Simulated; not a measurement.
**Sn5As3: a first pass over candidate cells**

Level of theory: DFT PBE, scalar-relativistic, plane waves, PAW. The screen uses 420 eV, coarse Γ-centred meshes (up to 0.6 Å⁻¹ on the start cell), Gaussian smearing of 0.2 eV, tolerances of 0.08 eV/Å and 0.8 GPa and 16 steps at most, with the symmetry of each start kept. No spin polarisation. Energies are free energies per atom, good to about 0.1 eV/atom between metallic cells, end volumes are rough, and groups of ends are read at 0.1 Å.

The candidates are structure types from databases with the species swapped, cells proposed by chemical analogy and random cells on Wyckoff sites, with guessed sizes.

```tsv
#	made from	sites	V start (Å³/atom)
1	random sites (Pm-3m)	Sn 3d, 1a, 1b; As 3c	27.8
2	Ti3Al5 cell (Pmmm)	Sn 1c, 1a, 1f, 2s; As 2r, 1h	27.7
3	Yb3Si5 cell (P-62m)	Sn 2d, 3g; As 3f	31.7
4	Ce3Pd5 cell (P-62m)	Sn 3f, 2c; As 3g	27.5
5	random sites (P-6m2)	Sn 2g, 3j; As 3j	29.7
6	Zn5Pd3 cell (P4/mmm)	Sn 2g, 2g, 1c; As 2h, 1d	25.2
7	random sites (P6/mmm)	Sn 3f, 2e; As 3g	26.2
8	Ti3Pd5 cell (P4/mmm)	Sn 2g, 2h, 1a; As 2h, 1b	27.9
9	random sites (P-6m2)	Sn 2h, 3k; As 3j	27.0
10	random sites (F-43m)	Sn 4b, 16e; As 4d, 4a, 4c	26.4
11	random sites (P-6m2)	Sn 2h, 3j; As 3j	29.7
12	Ti3Al5 cell (P4/mmm)	Sn 4i, 1a; As 1b, 1c, 1d	27.7
13	random sites (F-43m)	Sn 4c, 16e; As 4d, 4b, 4a	30.8
14	random sites (P6/mmm)	Sn 3g, 2d; As 2c, 1b	25.4
15	random sites (P6/mmm)	Sn 3f, 2d; As 3g	31.0
16	Fe5Co3 cell (Im-3m)	Sn 2a, 8c; As 6b	25.6
17	proposed by analogy (P6_3/mcm)	Sn 6g, 4d; As 6g	25.2
18	random sites (P-6m2)	Sn 1b, 3j, 1f; As 2i, 1e	31.0
19	random sites (Pm-3m)	Sn 3c, 1b, 1a; As 3d	27.8
20	random sites (P-6m2)	Sn 3k, 2i; As 3k	29.0
21	random sites (F-43m)	Sn 4a, 16e; As 4d, 4c, 4b	25.4
22	proposed by analogy (Pm-3m)	Sn 1a, 3d, 1b; As 3c	25.2
```

Q: What does the screen give?

A: The lowest end has space group Pm-3m (No. 221) and 26.0 Å³/atom; candidates 1, 19 and 22 all fall into it. The lowest start before relaxing, candidate 22, is one of them. 2 other ends lie within 0.1 eV/atom of it, so the top isn't resolved yet.

| # | E start (eV/atom) | E end (eV/atom) | end group | V end (Å³/atom) | finished | same end as |
| --- | --- | --- | --- | --- | --- | --- |
| 22 | 0.00 | 0.00 | Pm-3m | 26.0 | yes | - |
| 19 | 0.02 | 0.00 | Pm-3m | 26.1 | yes | 22 |
| 1 | 0.02 | 0.00 | Pm-3m | 26.1 | yes | 22 |
| 17 | 0.13 | 0.08 | P6_3/mcm | 26.2 | yes | - |
| 2 | 0.25 | 0.09 | Pmmm | 25.1 | yes | - |
| 8 | 0.22 | 0.11 | P4/mmm | 24.8 | yes | - |
| 6 | 0.17 | 0.11 | P4/mmm | 25.0 | yes | - |
| 3 | 0.71 | 0.12 | P-62m | 26.0 | yes | - |
| 4 | 0.19 | 0.12 | P-62m | 25.9 | yes | 3 |
| 12 | 0.25 | 0.12 | P4/mmm | 24.4 | yes | - |
| 16 | 0.20 | 0.18 | Im-3m | 24.3 | yes | - |
| 7 | 1.48 | 0.18 | P6/mmm | 25.2 | yes | - |
| 9 | 3.56 | 0.33 | P-6m2 | 37.0 | yes | - |
| 20 | 4.60 | 0.34 | P-6m2 | 42.7 | yes | - |
| 5 | 1.09 | 0.34 | P-6m2 | 41.6 | yes | 20 |
| 11 | 4.35 | 0.34 | P-6m2 | 39.8 | yes | 20 |
| 15 | 4.38 | 0.59 | P6/mmm | 51.9 | yes | - |
| 18 | 4.86 | 0.65 | P-6m2 | 40.6 | yes | - |
| 14 | 5.67 | 1.27 | P6/mmm | 55.1 | yes | - |
| 10 | 3.83 | 1.39 | F-43m | 54.5 | yes | - |
| 21 | 4.17 | 1.39 | F-43m | 54.1 | yes | 10 |
| 13 | 3.34 | 1.40 | F-43m | 53.0 | yes | 10 |

Energies count from the lowest end; groups are read at 0.1 Å. Ends are matched loosely, so a merged end can be a slightly distorted copy, and ends listed apart can be strained forms of one structure.

No dispersion correction is applied, so the spacing and binding between layers, chains or molecules are poorly described (P4/mmm), and this can change margins and order among such cells. The runs shown took about 21 CPU minutes on Intel(R) Xeon(R) 6975P-C (Granite Rapids), a shared host. Some types were kept out of the candidates beforehand, so the set may lack a known form.
